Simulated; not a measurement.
The calculation used DFT PBE, scalar-relativistic, plane waves, PAW. All cells share a 420 eV cutoff and Γ-centred k meshes spaced at most about 0.3 Å⁻¹ (about 0.25 or finer for metals, 2π included). No spin polarisation.

Each guess is relaxed in cell and atoms at zero pressure, on a coarse mesh first where it starts far from rest and then on a converged one. The steps can't lower the symmetry of the start, but it can rise. Energies are static (0 K, no zero-point motion).

Two unrelaxed guesses for SnF₅:

Guess 1.

```cif
data_structure
_symmetry_space_group_name_H-M 'P6/mmm'
_symmetry_Int_Tables_number 191
_cell_length_a 4.8432
_cell_length_b 4.8432
_cell_length_c 3.9738
_cell_angle_alpha 90.000
_cell_angle_beta 90.000
_cell_angle_gamma 120.000
_cell_volume 80.72
loop_
_atom_site_label
_atom_site_type_symbol
_atom_site_symmetry_multiplicity
_atom_site_Wyckoff_symbol
_atom_site_fract_x
_atom_site_fract_y
_atom_site_fract_z
_atom_site_occupancy
Sn1 Sn 1 a 0.00000 0.00000 0.00000 1
F1 F 2 c 0.33333 0.66667 0.00000 1
F2 F 3 g 0.50000 0.00000 0.50000 1
```

Guess 2.

```cif
data_structure
_symmetry_space_group_name_H-M 'P6/mmm'
_symmetry_Int_Tables_number 191
_cell_length_a 4.1156
_cell_length_b 4.1156
_cell_length_c 6.3265
_cell_angle_alpha 90.000
_cell_angle_beta 90.000
_cell_angle_gamma 120.000
_cell_volume 92.80
loop_
_atom_site_label
_atom_site_type_symbol
_atom_site_symmetry_multiplicity
_atom_site_Wyckoff_symbol
_atom_site_fract_x
_atom_site_fract_y
_atom_site_fract_z
_atom_site_occupancy
Sn1 Sn 1 b 0.00000 0.00000 0.50000 1
F1 F 4 h 0.33333 0.66667 0.39043 1
F2 F 1 a 0.00000 0.00000 0.00000 1
```

Question: Which guess leads to the lower structure, and by how much?

Answer: Guess 2 ends lower, by 224 meV/atom. Guess 1: P6/mmm at 13.5 Å³/atom → P6/mmm at 13.2 Å³/atom; Guess 2: P6/mmm at 15.5 Å³/atom → P6/mmm at 10.5 Å³/atom. Counting F atoms around Sn (those within 1.25 times the shortest such distance or 1.15 times the sum of covalent radii; a plus sign parts nearer from farther groups; the shortest distance is added where it is long for a bond), the end of guess 1 has Sn 6 from 2.4 Å and the end of guess 2 has Sn 2+12. End of guess 1. Conventional cell: a = 4.126 Å, c = 5.359 Å. Around Sn lie 6 F at 2.38 Å; around F on a site of symmetry -6m2 lie 3 F at 2.38 Å, 3 Sn at 2.38 Å and 6 F at 2.93 Å; around F on a site of symmetry mmm lie 4 F at 2.06 Å and 4 F at 2.93 Å (long contacts). End of guess 2. Conventional cell: a = 4.174 Å, c = 4.187 Å. Around Sn lie 2 F at 2.09 Å and 12 F at 2.61 Å; F on a site of symmetry 3m has 1 F at 2.03 Å, 1 F at 2.16 Å, 3 F at 2.41 Å, 3 Sn at 2.61 Å and 3 F at 2.64 Å; F on a site of symmetry 6/mmm is surrounded by 2 Sn at 2.09 Å and 12 F at 2.64 Å.

Ends held by symmetry can be saddle points. Neither end is the lowest form computed: that has space group P4/mmm (No. 123) and lies 0.59 eV/atom below the better end. Weakly bound directions are ill-defined at this level, which has no dispersion term (P6/mmm at 10.5 Å³/atom, P6/mmm at 13.2 Å³/atom), and this can change margins and order among such cells. In P6/mmm at 10.5 Å³/atom, P6/mmm at 13.2 Å³/atom an odd number of electrons in the primitive cell allows no gap without spin; a larger cell or a magnetic state could open one. A magnetic state wasn't ruled out in cells without spin, among them P6/mmm at 10.5 Å³/atom, P6/mmm at 13.2 Å³/atom. Some types were kept out of the candidates beforehand, so the set may lack a known form.
